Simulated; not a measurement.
Runs of the program on CrN. It takes space group Pm-3m (No. 221, cubic). Conventional cell: a = 2.509 Å, b = 2.509 Å, c = 2.509 Å, α = 90.00°, β = 90.00°, γ = 90.00°. Cr (site symmetry m-3m) has 8 N at 2.17 Å as nearest neighbours. Around N (site symmetry m-3m) lie 8 Cr at 2.17 Å. The cell was built by a generator and needn't be a form met in nature.

```tsv
task	level	cell	points for each segment of the path	gap on the mesh (eV)	pressure (GPa)	moment (μB)	relaxed volume (Å³/atom)
relaxation of cell and atoms	PBEsol0	relaxed	-	none	0.0	1.11	7.47
single point	PBEsol0	as given	-	none	-18.4	1.11	-
band structure	HSEsol	as given	4	none	-16.7	1.11	-
relaxation of cell and atoms	HSE03	relaxed	-	none	0.0	1.11	(b)
relaxation of cell and atoms	HSEsol	relaxed	-	none	0.0	1.10	(a)
band structure	HSE03	as given	4	none	-7.7	1.11	-
```

Alike in all rows: potentials or basis built-in PAW; spin collinear, ferromagnetic start; k mesh 6 × 6 × 6; cutoff (eV) 420; smearing fermi-dirac 0.05 eV; the mesh is coarse, so values aren't converged.

Problem. Fill in the values left out.

Solution. (a) 7.46; (b) 7.67.

Caveats: all runs use coarse meshes; the magnetic or orbital state may not be the lowest; a cell with one magnetic atom can't hold antiferromagnetic order, which such compounds often take; the PAW data sets come from PBE, with cores solved anew for the run's functional, which leaves a small shift of forces and pressure; the plane-wave basis is chosen anew once the cell has moved, so the energies of steps on either side of that aren't comparable (some runs); the thresholds are loose for stress (some runs); so large a pressure means that the cell lies far from this level's equilibrium, or that cutoff or potentials fall short (some runs).

A gap of «none» marks a metal or a gap under the smearing width.

Timing: 6 timed runs behind this (inputs of 2 atoms) took 28 s to 2.4 min of wall time each (median 70 s), on 2 threads of AMD EPYC 7R13 (Zen 3) or Arm Neoverse V1, plus one NVIDIA H100 GPU for 5 of the runs. For example: PBEsol0 single point, 28 s on 2 threads; HSEsol cell relaxation, 2.4 min on one NVIDIA H100 GPU, with 2 threads. The times give a sense of scale, and aren't a controlled comparison. The hosts were shared, so the times are rough. The program was a development build.
